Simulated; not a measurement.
Theory: DFT PBE, scalar-relativistic, plane waves, PAW. All cells share a 420 eV cutoff and Γ-centred k meshes spaced at most about 0.3 Å⁻¹ (about 0.25 or finer for metals, 2π included). No spin polarisation.

Temperature and zero-point effects are left out.

Question: Which of these relaxed structures of As2Se is the lowest in energy?
A.

```cif
data_structure
_symmetry_space_group_name_H-M 'R-3m:H'
_symmetry_Int_Tables_number 166
_cell_length_a 3.7452
_cell_length_b 3.7452
_cell_length_c 16.0479
_cell_angle_alpha 90.000
_cell_angle_beta 90.000
_cell_angle_gamma 120.000
_cell_volume 194.93
loop_
_atom_site_label
_atom_site_type_symbol
_atom_site_symmetry_multiplicity
_atom_site_Wyckoff_symbol
_atom_site_fract_x
_atom_site_fract_y
_atom_site_fract_z
_atom_site_occupancy
As1 As 6 c 0.33333 0.66667 0.88361 1
Se1 Se 3 a 0.00000 0.00000 0.00000 1
```

B.

```cif
data_structure
_symmetry_space_group_name_H-M 'F-43m'
_symmetry_Int_Tables_number 216
_cell_length_a 6.5204
_cell_length_b 6.5204
_cell_length_c 6.5204
_cell_angle_alpha 90.000
_cell_angle_beta 90.000
_cell_angle_gamma 90.000
_cell_volume 277.22
loop_
_atom_site_label
_atom_site_type_symbol
_atom_site_symmetry_multiplicity
_atom_site_Wyckoff_symbol
_atom_site_fract_x
_atom_site_fract_y
_atom_site_fract_z
_atom_site_occupancy
As1 As 4 c 0.25000 0.25000 0.25000 1
As2 As 4 b 0.50000 0.00000 0.00000 1
Se1 Se 4 a 0.00000 0.00000 0.00000 1
```

Answer: A. The other, B, lies 203 meV/atom higher. Forms: A anti-cadmium chloride type, R-3m; B F-43m. Counting Se atoms around As (those within 1.25 times the shortest such distance or 1.15 times the sum of covalent radii, 1.27 where that leaves under three; a plus sign parts nearer from farther groups; the shortest distance is added where it exceeds 1.18 times the sum of covalent radii; a slash parts the counts of unlike sites): A has As 3+1 from 2.9 Å; B has As 4 from 2.8 Å/6 from 3.3 Å. Both come from invented guesses. The lowest form computed isn't among them: it has space group P-3m1 (No. 164), 24.1 Å³/atom and lies 277 meV/atom below the best shown. Even the lowest of the cells shown lies +0.22 eV/atom against the elements.

Cells relaxed within their symmetry can be saddle points. Some structure types and database cells were kept out of the candidates from the start, so a known form may be missing.
